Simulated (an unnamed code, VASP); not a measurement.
# Cross-check of Si between VASP and the unnamed code, part 2 of 2

Aim: how closely do two programs agree when they are given the same cell, functional and k mesh? The cell is taken from a series of runs on this material, whose earlier steps may have relaxed, scaled, displaced or heated it; both programs get it as it stands.

VASP 6.6.1 and the unnamed code.

So far. Step 2 (VASP: single point, HSE06): The run ends at a pressure of -3.07 GPa.

This is not the structure that Si takes at ambient pressure and room temperature (diamond type); it is a model or a phase of other conditions.

## 3. The unnamed code: single point, HSE06

Level of this step: the unnamed code beside VASP: Kohn-Sham DFT, plane waves, HSE06 (unnamed code).

The unnamed code runs on its PAW soft_1 files.

The same cell, functional, mesh and smearing now go to the unnamed code.

input.yaml reads:

```yaml
crystal:
  lattice:
    - [3.95726927, 0.0, 0.0]
    - [0.0, 3.95726927, 0.0]
    - [0.0, 0.0, 5.2913875649]
  atoms:
    - { symbol: Si, position: [0.0, 0.0, 0.5] }
    - { symbol: Si, position: [0.5, 0.0, 0.75] }
    - { symbol: Si, position: [0.5, 0.5, 0.0] }
    - { symbol: Si, position: [0.0, 0.5, 0.25] }
kpoints:
  mp_grid: { grid: [5, 5, 4] }
scf:
  occupations: { method: fermi_dirac, width: 0.02 }
hamiltonian:
  xc: hse06
  pseudopotentials: { kind: paw, paw: { folder: soft_1 } }
basis:
  ecutwfc: 600
output:
  forces: true
  stress: true
```

Run with:

```bash
> dft run input.yaml --threads 8 --pin off --max-ram 18432MiB --backend cpu --events-out ev --progress --plain --runs-dir out
```

Numbers of over 12 decimals in the logs are rounded to 6 here.

Output:

```text
Warning: output.stress: scf.convergence.dr2_threshold = 1e-7 eV (the SCF's general default) is looser than the 4e-10 eV advised for a printed stress (1e-10 eV for each atom of the cell: 4). What an SCF threshold leaves in a stress goes as its square root, and in the free energy as the threshold itself, and one threshold admits the most on a small cell: [figures from the program's tests cut] Set scf.convergence.dr2_threshold to 4e-10 eV or tighter. The threshold is an SCF's pass mark: one that does not reach it within its budget of iterations ends unconverged, or closes short of it on a stop that the run arms, and scf.convergence.dr2_threshold's page says what that costs each kind of run
Warning: output.stress: scf.exx.energy_threshold = 1e-6 eV is looser than the 4e-8 eV advised for a stress under a hybrid functional (1e-8 eV for each atom of the cell: 4). Every SCF of the exchange loop can meet its threshold on dr2 while the loop round them stops early: no threshold on dr2 bounds what that leaves in the stress. Set scf.exx.energy_threshold to 4e-8 eV or tighter. The threshold is the loop's pass mark: a loop that does not reach it within its budget of cycles ends unconverged, and scf.exx.energy_threshold's page has the law
Engine: dft, aarch64-unknown-linux-gnu
Pseudopotentials: kind: paw
Pseudopotential: Si, paw, valence charge 4, recommended cutoff 420 eV (normal), soft_1/Si.paw
Functional definition: HSE06
  parameter a = 0.25
  parameter omega = 0.11/bohr
  exchange = pbe_x - a*pbe_x_sr(omega) + a*exact_x_sr(omega)
  correlation = pbe_c
Crystal: 4 atoms, lattice volume = 82.863 Å³
Basis set: ecut = 600 eV, 2773 PW (Γ), exchange–correlation on 64×64×90 points (8 copies of the dense FFT grid, shifted against one another)
Bands: 12, of which v1, the nominal top of the filled ones, is band 8 counted from 1 (7 counted from 0)
Symmetry: 32 space group operations
Space group: I41/amd (ITA 141), of the structure as read, at distance tolerance 4.4e-5 Å
k-points: 18 of 100
Non-local potential: Si, projectors of the file, l = 0: 2, l = 1: 2, l = 2: 1
PAW form: soft (Blöchl's): semilocal exchange-correlation on the pseudo side does not see the compensation charge
PAW frozen core: Si, regenerated for the run's functional, and the local potential with it (the file was generated under x = pbe(κ = 0.804, μ = 0.219515), c = pbe(β = 0.066725))
PAW one-centre angular grid: Si, 110 points (default); XC on 64 Gauss nodes
Initial density: superposition of atomic densities (chi_scale 0.1, normalization cell)
Initial wavefunctions: pseudopotential atomic-orbital guess
Functional: x = pbe(κ = 0.804, μ = 0.219515), c = pbe(β = 0.066725), warm-up for x = pbe(κ = 0.804, μ = 0.219515) + 0.25 (exact − pbe) at short range (hse, ω = 0.207870 Å⁻¹), c = pbe(β = 0.066725); HSE06 as pw.x's `hse` composes it (authors' and Libxc's form: `xc: wpbeh`)
SCF iter   1: F=—  HF=-2543.446100 eV  |F-HF|=—  |Δ(HF+E_count)|=         —  Δρ=4.44e-2  dr2=1.48e0  ethr=1.00e-1  ⟨swp⟩=4.9  Hψ=817  notcnv=0
preconditioner: auto → none  [insulator: Δε(μ)=0.353 eV  Ē_g=7.976 eV  σ=0.020 eV  W_gap=1.00  n_scr=14 (ndim 8)  ℏωp=16.3 eV  f_vac=0.000  D(μ)=0.00/eV (n_scr^D=0)]
SCF iter   2: F=—  HF=-2543.192346 eV  |F-HF|=—  |Δ(HF+E_count)|=   2.54e-1  Δρ=2.03e-2  dr2=2.69e-1  ethr=9.23e-3  ⟨swp⟩=2.8  Hψ=458  notcnv=0
iter 3 solved again at ethr=2.82e-6 eV; its pass at ethr=1.68e-3 eV (dr2=4.51e-4 eV) is discarded
SCF iter   3: F=—  HF=-2543.154462 eV  |F-HF|=—  |Δ(HF+E_count)|=   3.79e-2  Δρ=1.07e-3  dr2=6.05e-4  ethr=2.82e-6  ⟨swp⟩=5.8  Hψ=1425  notcnv=0  defer=18
SCF iter   4: F=—  HF=-2543.154788 eV  |F-HF|=—  |Δ(HF+E_count)|=   3.26e-4  Δρ=1.99e-4  dr2=1.95e-5  ethr=2.82e-6  ⟨swp⟩=3.5  Hψ=470  notcnv=0  defer=9
SCF iter   5: F=—  HF=-2543.154816 eV  |F-HF|=—  |Δ(HF+E_count)|=   2.79e-5  Δρ=1.47e-5  dr2=2.43e-7  ethr=1.22e-7  ⟨swp⟩=3.4  Hψ=511  notcnv=0  defer=6
SCF iter   6: F=—  HF=-2543.154816 eV  |F-HF|=—  |Δ(HF+E_count)|=   2.28e-7  Δρ=3.10e-6  dr2=1.13e-8  ethr=1.52e-9  ⟨swp⟩=4.6  Hψ=625  notcnv=0  defer=4
SCF iter   7: F=-2543.154816 eV  HF=-2543.154816 eV  |F-HF|=9.09e-12  |Δ(HF+E_count)|=   2.04e-9  Δρ=1.57e-7  dr2=1.56e-11  ethr=7.07e-11  ⟨swp⟩=3.4  Hψ=429  notcnv=0  defer=3
SCF 1 converged in 7 iterations: F = -2543.154816 eV  dr2 = 1.56e-11
  greatest PAW one-centre occupation: 0.622 electrons in one spin orbital (limit 2), on the Si atom at site 3 (counted from 0), in its partial waves of l = 0
Initial density: handed on by an earlier stage of this run
Initial wavefunctions: those handed on with the density
Functional: x = pbe(κ = 0.804, μ = 0.219515) + 0.25 (exact − pbe) at short range (hse, ω = 0.207870 Å⁻¹), c = pbe(β = 0.066725); HSE06 as pw.x's `hse` composes it (authors' and Libxc's form: `xc: wpbeh`)
Exchange kernel: α = 0.2500, screened, ω = 0.2079 Å⁻¹, Wigner–Seitz truncation, v(0) = 1045.4575 eV·Å³, q-mesh 5×5×4, nearest image of the exchange supercell L = 19.79 Å, pair-density grid 18×18×24, without the augmentation charges, whose exchange is taken in its separable form by FFT convolution over the k-point mesh (sized by the pseudopotential files, 32×32×45 at the most), smooth part of the exact exchange by density-matrix convolution
Frozen-core exchange: fock
iter 1 solved again at ethr=3.17e-5 eV; its pass at ethr=1.00e-1 eV (dr2=5.08e-3 eV) is discarded
SCF iter   1: F=—  HF=-2545.077780 eV  |F-HF|=—  |Δ(HF+E_count)|=         —  Δρ=3.23e-3  dr2=6.70e-3  ethr=3.17e-5  ⟨swp⟩=5.2  Hψ=1315  notcnv=0
preconditioner: auto → none  [insulator: Δε(μ)=0.561 eV  Ē_g=9.045 eV  σ=0.020 eV  W_gap=1.00  n_scr=14 (ndim 8)  ℏωp=16.3 eV  f_vac=0.000  D(μ)=0.00/eV (n_scr^D=0)]
SCF iter   2: F=—  HF=-2545.075020 eV  |F-HF|=—  |Δ(HF+E_count)|=   2.76e-3  Δρ=1.50e-3  dr2=1.94e-3  ethr=3.17e-5  ⟨swp⟩=2.0  Hψ=430  notcnv=0
SCF iter   3: F=—  HF=-2545.081178 eV  |F-HF|=—  |Δ(HF+E_count)|=   6.16e-3  Δρ=4.93e-4  dr2=1.80e-4  ethr=7.74e-6  ⟨swp⟩=4.1  Hψ=569  notcnv=0
SCF iter   4: F=—  HF=-2545.081134 eV  |F-HF|=—  |Δ(HF+E_count)|=   4.46e-5  Δρ=6.52e-5  dr2=2.32e-5  ethr=9.60e-7  ⟨swp⟩=3.7  Hψ=416  notcnv=0
SCF iter   5: F=-2545.081329 eV  HF=-2545.081333 eV  |F-HF|=3.66e-6  |Δ(HF+E_count)|=   1.99e-4  Δρ=9.59e-5  dr2=7.55e-6  ethr=1.45e-8  ⟨swp⟩=4.8  Hψ=734  notcnv=0
SCF 2 stopped early in 5 iterations: F = -2545.081329 eV  dr2 = 7.55e-6
  greatest PAW one-centre occupation: 0.625 electrons in one spin orbital (limit 2), on the Si atom at site 3 (counted from 0), in its partial waves of l = 0
hybrid outer 1: dexx = +8.176e-3 eV, tail = 1.96e-5 eV
Exchange kernel: α = 0.2500, screened, ω = 0.2079 Å⁻¹, Wigner–Seitz truncation, v(0) = 1045.4575 eV·Å³, q-mesh 5×5×4, nearest image of the exchange supercell L = 19.79 Å, pair-density grid 18×18×24, without the augmentation charges, whose exchange is taken in its separable form by FFT convolution over the k-point mesh (sized by the pseudopotential files, 32×32×45 at the most), smooth part of the exact exchange by density-matrix convolution
Frozen-core exchange: fock
SCF iter   1: F=—  HF=-2545.081303 eV  |F-HF|=—  |Δ(HF+E_count)|=         —  Δρ=1.14e-5  dr2=9.78e-8  ethr=6.14e-7  ⟨swp⟩=4.8  Hψ=552  notcnv=0
preconditioner: auto → none  [insulator: Δε(μ)=0.618 eV  Ē_g=9.061 eV  σ=0.020 eV  W_gap=1.00  n_scr=14 (ndim 8)  ℏωp=16.3 eV  f_vac=0.000  D(μ)=0.00/eV (n_scr^D=0)]
SCF iter   2: F=-2545.081303 eV  HF=-2545.081303 eV  |F-HF|=4.74e-10  |Δ(HF+E_count)|=   1.38e-7  Δρ=3.46e-6  dr2=5.63e-9  ethr=5.29e-10  ⟨swp⟩=4.6  Hψ=665  notcnv=0  defer=1
SCF 3 converged in 2 iterations: F = -2545.081303 eV  dr2 = 5.63e-9
  Residual-converged pass: ⟨swp⟩=3.5  Hψ=515  notcnv=0  max |occ|·‖R‖ = 2.4e-6 eV (tolerance 2.4e-6 eV)  dr2=5.66e-9  dr2_onsite=3.76e-10  max |Δocc| = 1.6e-14
hybrid outer 2: dexx = +1.320e-7 eV, tail = 1.22e-8 eV, Δε = 1.42e-3 eV (about 9.15e-5 eV left of the loop's levels)
hybrid SCF converged: 2 outer / 7 inner (+7 warm-up), last move |dexx| = 1.32e-7 eV, tail = 1.22e-8 eV
Stability not checked: this state was not tested for a lower state beside it, because the functional holds exact exchange (a hybrid, or Hartree-Fock), whose exchange loop this test does not read (fock_operator; see scf.lower_state_search)
Free energy (F): -2545.081303 eV
Frozen-core exchange: fock
Harris-Foulkes:  -2545.081303 eV  (|F-HF|=4.74e-10)
Internal energy: -2545.081303 eV  (E = F + TS)
E sigma→0 (E₀):  -2545.081303 eV
Fermi energy:    6.107306 eV
--- Per-component energies (eV) ---
  E_band       = 1.016899
  E_kinetic    = 160.712052
  E_local      = -100.289379  (includes V_loc(G=0)·N_el)
  E_nonlocal   = 88.441011
  E_hartree    = 30.559310
  E_xc         = -183.112212
  E_vxc        = -154.841598  (∫ρ·V_xc dr)
  E_exx        = -22.111243  (= α·E_x^exact, valence–valence)
  E_paw        = -2066.934862  (= ΣΔE_a)
  E_vpaw       = -9.901391  (= ΣTr[D̂ρ^β])
  E_aug_tail   = 0.000034  (compensation charges beyond the density's cutoff)
  E_ewald      = -452.109551
  E_core_change = -0.236465  (= ΣΔE_core)
  E_smearing   = -0.000000  (= −TS)
  E_closure    = 0.000000  (closes the sum)
  Σ components = -2545.081303   (vs F -2545.081303, Δ=0.00e0)
--- Forces (eV/Å), atoms counted from 1 ---
  atom   1  Si    -0.00000000    -0.00000000     0.00000000
  atom   2  Si    -0.00000000    -0.00000000     0.00000000
  atom   3  Si    -0.00000000    -0.00000000     0.00000000
  atom   4  Si    -0.00000000    -0.00000000    -0.00000000
  max |Σ_I F_I| component: 7.63e-17 eV/Å
--- Stress (GPa, compression-positive) ---
       -4.425482      -0.000000       0.000000
        0.000000      -4.425482       0.000000
        0.000000       0.000000       0.534915
  P = ⅓ Tr σ = -2.7720 GPa (-27.720 kbar)
--- Band table (eV; the first three rows and the last of 18) ---
  k-point 0: bands = ["-7.5026", "-2.7849", "-2.7849", "2.2040", "2.2040", "5.4086", "5.4086", "5.8050", "6.5889", "6.5889"]
  k-point 1: bands = ["-7.1895", "-4.7638", "-0.4825", "2.4929", "2.4929", "4.3297", "4.5605", "4.5605", "6.4235", "7.6315"]
  k-point 2: bands = ["-6.2623", "-6.2623", "1.9494", "1.9494", "3.3297", "3.3297", "3.3297", "3.3297", "6.9948", "6.9948"]
  k-point 17: bands = ["-3.9173", "-3.9173", "-1.9690", "-1.9690", "1.0446", "1.0446", "2.5179", "2.5179", "9.8249", "9.8249"]
  guard bands above this table: 2 of the run's 12 bands. The solve was not asked for them (output.publish_guard_bands: true or output.eigenvalues: true publishes all)
```

Together with a second run for the bands (not shown), it took 2.8 min on 8 threads of Arm Neoverse V2, shared host.

The column dr2 measures how far the density is from self-consistency, as an energy; F and HF (Harris–Foulkes) agree once it is small.

The run ends at a pressure of -2.77 GPa.

## 4. Side by side

Known differences besides the potentials themselves: exact exchange at q = 0 is treated differently, which shows on coarse meshes; VASP keeps PBE cores, the unnamed code makes them for the functional; the cutoff is 600 eV in the unnamed code and 400 eV in VASP; VASP takes a coarser grid for exact exchange (PRECFOCK = Fast). Total energies have different zeros and are not compared.

The two programs side by side:

```
              quantity  unnamed  VASP  difference
        pressure (GPa)   -2.77  -3.07       +0.29
gap on the k mesh (eV)   0.618  0.629      -0.010
```

A gap on the mesh is an upper bound, since the band edges may lie between its points.

## 5. Outcome

```yaml
difference_in_gap_on_the_k_mesh_single_point_hse06: -0.010 eV
```

What this shows: The difference in gap on the k mesh is -0.010 eV (single point, HSE06), within the 0.08 eV picked in this series as the mark of a large difference. Such differences can come from data sets, numerical settings and the points named under the comparisons, not from the functional's error against experiment.

[Lines on the potential files, build, host, timing and source positions are cut from VASP's logs without a mark.]

[Logs are printed without paths, hosts, clocks, repeated set-up lines and the standing remarks that a program may print on its own settings, such as how far it seeks lower states.]

[Hosts, paths, dates, database ids (printed as entryN), source tags and the programs' standing remarks are cut or masked in the printed files.]

[VASP runs that did not converge can be left out without a line of their own.]
